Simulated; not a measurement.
## Relaxing Sr6PtPb

Level of theory: DFT PBE, scalar-relativistic, plane waves, PAW.

Sr6PtPb was placed on the sites of a reported ZrTiF6 cell (Fm-3m, No. 225), with Pt in place of Zr, Pb in place of Ti, Sr in place of F, at a guessed volume.

Input of the last, converged step (default PAW datasets):

```yaml
crystal:
  lattice:
    - [0.0, 6.2678638552, 6.2678638552]
    - [6.2678638552, 0.0, 6.2678638552]
    - [6.2678638552, 6.2678638552, 0.0]
  atoms:
    - { symbol: Sr, position: [0.2382936025, 0.2382936025, 0.7617063975] }
    - { symbol: Sr, position: [0.7617063975, 0.7617063975, 0.2382936025] }
    - { symbol: Sr, position: [0.7617063975, 0.2382936025, 0.2382936025] }
    - { symbol: Sr, position: [0.2382936025, 0.7617063975, 0.7617063975] }
    - { symbol: Sr, position: [0.2382936025, 0.7617063975, 0.2382936025] }
    - { symbol: Sr, position: [0.7617063975, 0.2382936025, 0.7617063975] }
    - { symbol: Pt, position: [0.0, 0.0, 0.0] }
    - { symbol: Pb, position: [0.5, 0.5, 0.5] }
basis:
  ecutwfc: 420
kpoints:
  mp_grid: { grid: [6, 6, 6] }
hamiltonian:
  xc: pbe
scf:
  occupations: { method: gaussian, width: 0.1 }
output:
  forces: true
  stress: true
  eigenvalues: true
relax:
  adjacent_minimum: "off"
  f_tol: 0.01
  max_steps: 80
  cell: { stress_tol: 0.05 }
```

Launched as:

```bash
dft run input.yaml --threads 1 --pin off --max-ram 2560MiB --backend cpu --events-out ev --progress --plain --runs-dir out
```

It took 3.7 min on 1 thread of Arm Neoverse N1, on a shared host, peak memory 0.83 GiB.

End of the output:

```
SCF converged after 7 iterations
Free energy (F): -45696.090176 eV
Harris-Foulkes:  -45696.090176 eV  (|F-HF|=7.28e-12)
Internal energy: -45696.022913 eV  (E = F + TS)
E sigma→0 (E₀):  -45696.056545 eV
Entropy (-TS):   -0.067263 eV (-8.408 meV/atom)
Fermi energy:    3.892393 eV
--- Per-component energies (eV) ---
  E_band       = -1479.964404
  E_kinetic    = 2385.874269
  E_local      = -12178.834624  (includes V_loc(G=0)·N_el)
  E_nonlocal   = 1764.518351
  E_hartree    = 4408.945505
  E_xc         = -1511.676079
  E_vxc        = -1393.297244  (∫ρ·V_xc dr)
  E_paw        = -36032.024514  (= ΣΔE_a)
  E_vpaw       = -876.116596  (= ΣTr[D̂ρ^β])
  E_aug_tail   = 0.000236  (compensation charges beyond the density's cutoff)
  E_ewald      = -4532.826058
  E_smearing   = -0.067263  (= −TS)
  E_closure    = 0.000000  (closes the sum)
  Σ components = -45696.090176   (vs F -45696.090176, Δ=0.00e0)
--- Forces (eV/Å), atoms counted from 1 ---
  atom   1  Sr     0.00000000     0.00000000     0.00193732
  atom   2  Sr     0.00000000     0.00000000    -0.00193732
  atom   3  Sr     0.00193732     0.00000000     0.00000000
  atom   4  Sr    -0.00193732     0.00000000     0.00000000
  atom   5  Sr     0.00000000     0.00193732     0.00000000
  atom   6  Sr     0.00000000    -0.00193732     0.00000000
  atom   7  Pt     0.00000000     0.00000000     0.00000000
  atom   8  Pb     0.00000000     0.00000000     0.00000000
  max |Σ_I F_I| component: 4.16e-17 eV/Å
--- Stress (GPa, compression-positive) ---
        0.006356       0.000000       0.000000
        0.000000       0.006356       0.000000
        0.000000       0.000000       0.006356
  P = ⅓ Tr σ = 0.0064 GPa (0.064 kbar)
--- Relaxed structure (3 steps of the walk, 3 accepted, 1 SCFs on fresh bases) ---
  F+E_penalty+E_count = -45696.09017642 eV   max|allowed force component| = 1.937e-3 eV/Å   (the final SCF, on the basis selected at the relaxed cell)
  cell:  # Å, volume = 503.3652 Å³
    - [0.000000, 6.313706, 6.313706]
    - [6.313706, 0.000000, 6.313706]
    - [6.313706, 6.313706, 0.000000]
  atoms:
    - { symbol: Sr, position: [0.237444, 0.237444, 0.762556] }
    - { symbol: Sr, position: [0.762556, 0.762556, 0.237444] }
    - { symbol: Sr, position: [0.762556, 0.237444, 0.237444] }
    - { symbol: Sr, position: [0.237444, 0.762556, 0.762556] }
    - { symbol: Sr, position: [0.237444, 0.762556, 0.237444] }
    - { symbol: Sr, position: [0.762556, 0.237444, 0.762556] }
    - { symbol: Pt, position: [0.000000, 0.000000, 0.000000] }
    - { symbol: Pb, position: [0.5, 0.5, 0.5] }
```

Total energies depend on the potentials used, so only differences within one code and one set of settings carry meaning.

The result has space group Fm-3m (No. 225). Sr is coordinated by 1 Pt at 3.00 Å and 1 Pb at 3.32 Å; Pt has 6 Sr at 3.00 Å; Pb is coordinated by 6 Sr at 3.32 Å.

Against the elements it lies at -0.16 eV/atom. The zero of energy is the elements' standard structures at the same level; no fitted shifts are applied.

The k mesh leaves about 4 meV/atom of noise in metals. Spin–orbit coupling is left out.

Symmetry constrained the relaxation, so the result can be a saddle point.